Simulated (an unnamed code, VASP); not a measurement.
One calculation of TlBr, two programs

POSCAR

```
TlBr
1.0
    3.9949083398     -0.0269656313      0.0000000000
   -0.0269656313      3.9949083398      0.0000000000
    0.0000000000      0.0000000000      3.9949083398
Tl Br
1 1
Direct
    0.0000000000      0.0000000000      0.0000000000
    0.5000000000      0.5000000000      0.5000000000
```

The input INCAR.step1:

```
PREC = Accurate ; ENCUT = 520
EDIFF = 1E-5 ; ISMEAR = 0
SIGMA = 0.01 ; LREAL = F
LASPH = T ; NELM = 100
ALGO = Normal ; ISIF = 2
LWAVE = T ; GGA = PE
NBANDS = 17
```

The input INCAR.step2:

```
PREC = Accurate ; ENCUT = 520
EDIFF = 1E-6 ; ISMEAR = 0
SIGMA = 0.01 ; LREAL = F
LASPH = T ; NELM = 100
ALGO = Normal ; ISIF = 2
LWAVE = F ; LCHARG = T
GGA = PE ; LHFCALC = T
HFSCREEN = 0.2079 ; PRECFOCK = Normal
LELF = T ; LVHAR = T
ISTART = 1 ; NBANDS = 17
```

Contents of KPOINTS:

```
regular mesh
0
Gamma
  4 4 4
```

Input for the unnamed code:

```yaml
crystal:
  lattice:
    - [3.9949083398, -0.0269656313, 0.0]
    - [-0.0269656313, 3.9949083398, 0.0]
    - [0.0, 0.0, 3.9949083398]
  atoms:
    - { symbol: Tl, position: [0.0, 0.0, 0.0] }
    - { symbol: Br, position: [0.5, 0.5, 0.5] }
kpoints:
  mp_grid: { grid: [4, 4, 4] }
  band_path:
    path: [[0.0, 0.0, 0.0], [0.0, 0.5, 0.0], [0.5, 0.5, 0.0], [0.5, 0.5, 0.5]]
    npoints: 1
hamiltonian:
  xc: hse06
scf:
  occupations: { method: fixed }
  n_extra_bands: 4
output:
  forces: true
  stress: true
  eigenvalues: true
```

Change from the starting cell: shear_xy strain -1.4%.

Alike in both runs: task single point; functional HSE06; k mesh 4 × 4 × 4; no spin polarisation.

|  | VASP | unnamed code |
| --- | --- | --- |
| version | VASP 6.6.1 | unnamed code |
| potentials or method | VASP PAW PBE potentials, release 64 (Tl_d, Br) | plane waves, PAW |
| plane-wave cutoff (eV) | 520 | 420 |
| occupations | gaussian, width 0.01 eV | fixed |
| valence electrons in the cell | 20 | 20 |

The unnamed code gave:

* gap on the k mesh at the Fermi level (eV): 2.58
* pressure (GPa): 0.8
* largest component of the traceless stress (GPa): 0.10

Q: Which values does VASP return?

A: gap on the k mesh at the Fermi level (eV): 2.58; pressure (GPa): 0.7; largest component of the traceless stress (GPa): 0.10.

The unnamed code warned: «stress_exchange_threshold_loose».

Caveats: the PAW data sets were made with another functional, which shifts forces and pressure a little (VASP); spin-orbit coupling is left out, which as a rule narrows the gap of such compounds by several tenths of an eV. A k mesh can miss the band edges.

Time and hardware:

|  | unnamed code | VASP |
| --- | --- | --- |
| wall time | 89 s | not given |
| run on | 4 threads | 1 core |
| processor | not recorded | AMD EPYC 7R13 (Zen 3) |
| launch command | `dft run input.yaml --threads 4 --pin off --max-ram 3686MiB --backend cpu --events-out ev --progress --plain --runs-dir out` | `mpirun -np 1 vasp_std > vasp.out` |

Each run was timed once on a host shared with other jobs, which can slow it. A run may also have computed things that aren't shown. The unnamed code was a development build.
